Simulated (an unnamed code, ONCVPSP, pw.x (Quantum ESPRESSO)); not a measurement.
## Equation-of-state test of one ONCV potential (tungsten)

| Property | Result |
| --- | --- |
| Element | W |
| Generator | ONCVPSP 4.0.1.1 (patched build) |
| Type | optimised norm-conserving Vanderbilt (ONCV) |
| Functional | PBE |
| Relativity | scalar-relativistic |
| Frozen core | [Kr] 4d10 4f14 |
| Valence charge | 14 |
| Reference configuration | 5s2 5p6 5d4 6s2 |
| Partial waves | 5s+6s: rc 2.00 bohr, ncon 4, nbas 7, qcut 5.7 1/bohr, 2 projectors; 5p: rc 1.75 bohr, ncon 5, nbas 8, qcut 9 1/bohr, 2 projectors, debl 1.2 Ha; 5d: rc 1.70 bohr, ncon 3, nbas 6, qcut 6.4 1/bohr, local |
| Local potential | the d channel |
| Core correction | none |

In the p channel the program set the typed energies aside and used -1.588, 0.250 Ha.

Atomic tests: cutoffs needed: 28 Ha and 33 Ha (the cutoffs (Ha) at which the residual kinetic energy of the hardest occupied pseudo-wave falls to 1 and 0.1 mHa per electron); ghost test: no bound ghost flagged; no localised positive-energy state flagged; largest excitation error: -637 meV (all-electron minus pseudo) for 5s1 5p6 5d4 6s2, out of 4 test configurations.

Crystal test: bcc W in pw.x 7.5, no spin, 14³ k-points, Fermi–Dirac smearing 0.01 Ry, cutoffs 80/320 Ry. The reference is all-electron LAPW (unnamed code) with the same functional, mesh and smearing; V0 and B0 come from Birch–Murnaghan fits to the pressures at five volumes. Errors are pseudo minus all-electron; Δ is the rms difference of the E(V) curves that follow from these fits, minima aligned, over ±6 % about the mean V0. Mesh and smearing are coarse, so the numbers serve the comparison and aren't converged zero-temperature values; the lattice is a test structure that the element need not adopt.

```csv
V (Å³/atom),P all-electron (GPa),P pseudo (GPa)
15.323,17.51,14.17
15.727,8.35,5.32
16.130,0.30,-2.46
16.533,-6.79,-9.30
16.936,-13.02,-15.31
```

All-electron: a0 = 3.184 Å (V0 = 16.15 Å³/atom), B0 = 300.6 GPa.

Pseudopotential: mean pressure error (GPa): -2.79; a0 (Å): 3.175; a0 error (%): -0.31; B0 error (%): +0.4; Δ (meV/atom): 9.9.

Problem. At the middle volume, how do free energy and pressure move when the wave cutoff is lowered (ecutrho kept at four times it)?

Solution.

```
cutoff (Ry)  shift of F (meV/atom)  shift of P (GPa)
         36                +3238.2            -78.23
         48                 +712.3            -33.86
         64                  +36.2             -3.48
```

Input at the middle volume:

```
&control
  calculation='scf', prefix='x', pseudo_dir='./', outdir='./tmp', tstress=.true., disk_io='none'
/
&system
  ibrav=0, nat=1, ntyp=1, ecutwfc=80, ecutrho=320, nbnd=15,
  occupations='smearing', smearing='fd', degauss=0.01
/
&electrons
  conv_thr=1e-09, mixing_beta=0.4, electron_maxstep=70
/
ATOMIC_SPECIES
W 1.0 W.UPF
CELL_PARAMETERS angstrom
  -1.59168867 1.59168867 1.59168867
  1.59168867 -1.59168867 1.59168867
  1.59168867 1.59168867 -1.59168867
ATOMIC_POSITIONS crystal
W 0.0000 0.0000 0.0000
K_POINTS automatic
14 14 14 0 0 0
```

```bash
pw.x < W.scf.in > W.scf.out
```

Lines of the output:

```
Message from routine setup:
     using ibrav=0 with symmetry is DISCOURAGED, use correct ibrav instead
     lattice parameter (alat)  =       5.2098  a.u.
     unit-cell volume          =     108.8506 (a.u.)^3
     number of electrons       =        14.00
     number of Kohn-Sham states=           15
     kinetic-energy cutoff     =      80.0000  Ry
     charge density cutoff     =     320.0000  Ry
     scf convergence threshold =      1.0E-09
     Exchange-correlation= PBE
     number of k points=   104  Fermi-Dirac smearing, width (Ry)=  0.0100
     iteration #  1     ecut=    80.00 Ry     beta= 0.40
     total energy              =    -137.17373418 Ry
     estimated scf accuracy    <       0.04065563 Ry
     iteration #  2     ecut=    80.00 Ry     beta= 0.40
     total energy              =    -137.17445714 Ry
     estimated scf accuracy    <       0.00637950 Ry
     iteration #  3     ecut=    80.00 Ry     beta= 0.40
     total energy              =    -137.17529877 Ry
     estimated scf accuracy    <       0.00041694 Ry
     iteration #  4     ecut=    80.00 Ry     beta= 0.40
     total energy              =    -137.17531496 Ry
     estimated scf accuracy    <       0.00001012 Ry
     iteration #  5     ecut=    80.00 Ry     beta= 0.40
     total energy              =    -137.17531717 Ry
     estimated scf accuracy    <       0.00000014 Ry
     iteration #  6     ecut=    80.00 Ry     beta= 0.40
     total energy              =    -137.17531718 Ry
     estimated scf accuracy    <          6.1E-09 Ry
     iteration #  7     ecut=    80.00 Ry     beta= 0.40
     total energy              =    -137.17531718 Ry
     estimated scf accuracy    <          3.9E-09 Ry
     iteration #  8     ecut=    80.00 Ry     beta= 0.40
     the Fermi energy is    22.0124 ev
!    total energy              =    -137.17531719 Ry
     estimated scf accuracy    <          8.2E-12 Ry
     smearing contrib. (-TS)   =      -0.00243618 Ry
     The total energy is F=E-TS. E is the sum of the following terms:
     one-electron contribution =     -19.92268087 Ry
     hartree contribution      =      16.60832185 Ry
     xc contribution           =     -15.28738091 Ry
     ewald contribution        =    -118.57114108 Ry
     convergence has been achieved in   8 iterations
          total   stress  (Ry/bohr**3)                   (kbar)     P=      -24.59
     Message from routine punch:
     Nothing written, as per user request (disk_io='none')
```

The run at the middle volume (104 k-points, 8 iterations) took about 38 s on one core of a shared host (Neoverse-N1, 64 threads, 124 GiB, load 59).
